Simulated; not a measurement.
Theory: DFT PBE, scalar-relativistic, plane waves, PAW. Settings: cutoff 420 eV, Γ-centred meshes spaced at most about 0.3 Å⁻¹, and about 0.25 Å⁻¹ or finer for metals (2π included), Gaussian smearing. No spin polarisation.

These are static total energies at zero pressure.

Compare these two cells of GaSb5, each relaxed at this level.

A.

```cif
data_structure
_symmetry_space_group_name_H-M 'P6/mmm'
_symmetry_Int_Tables_number 191
_cell_length_a 6.1774
_cell_length_b 6.1774
_cell_length_c 5.5925
_cell_angle_alpha 90.000
_cell_angle_beta 90.000
_cell_angle_gamma 120.000
_cell_volume 184.82
loop_
_atom_site_label
_atom_site_type_symbol
_atom_site_symmetry_multiplicity
_atom_site_Wyckoff_symbol
_atom_site_fract_x
_atom_site_fract_y
_atom_site_fract_z
_atom_site_occupancy
Ga1 Ga 1 a 0.00000 0.00000 0.00000 1
Sb1 Sb 3 g 0.50000 0.00000 0.50000 1
Sb2 Sb 2 c 0.33333 0.66667 0.00000 1
```

B.

```cif
data_structure
_symmetry_space_group_name_H-M 'F-43m'
_symmetry_Int_Tables_number 216
_cell_length_a 8.8586
_cell_length_b 8.8586
_cell_length_c 8.8586
_cell_angle_alpha 90.000
_cell_angle_beta 90.000
_cell_angle_gamma 90.000
_cell_volume 695.17
loop_
_atom_site_label
_atom_site_type_symbol
_atom_site_symmetry_multiplicity
_atom_site_Wyckoff_symbol
_atom_site_fract_x
_atom_site_fract_y
_atom_site_fract_z
_atom_site_occupancy
Ga1 Ga 4 a 0.00000 0.00000 0.00000 1
Sb1 Sb 16 e 0.62516 0.12516 0.12516 1
Sb2 Sb 4 c 0.25000 0.25000 0.25000 1
```

Question: Which is lower in energy, and by how much?

Answer: They are level within the accuracy (5 meV/atom apart, with A the lower in these runs). A has the CaCu5 type, space group P6/mmm (No. 191), 30.8 Å³/atom and no gap on its mesh; B has space group F-43m (No. 216), 29.0 Å³/atom and no gap. Counting Sb atoms around Ga (those within 1.25 times the shortest such distance or 1.15 times the sum of covalent radii, 1.27 where that leaves under three; a plus sign parts nearer from farther groups; the shortest distance is added where it exceeds 1.18 times the sum of covalent radii), A has Ga 6+12 from 3.6 Å and B has Ga 16 from 3.7 Å. Even the lower one lies +0.35 eV/atom against the reference forms of the elements (uncorrected), so neither is stable at this level. Both come from invented guesses. The lowest form computed isn't among them: it has Ga and Sb ordered on hcp sites, space group P-6m2 (No. 187), 26.3 Å³/atom and lies 111 meV/atom below the best shown.

The k mesh leaves some 4 meV/atom of noise in the energy of each metallic cell. Spin–orbit coupling, which can matter for Sb, is left out. Cells relaxed within their symmetry can be saddle points. Some types were kept out of the candidates beforehand, so the set may lack a known form.
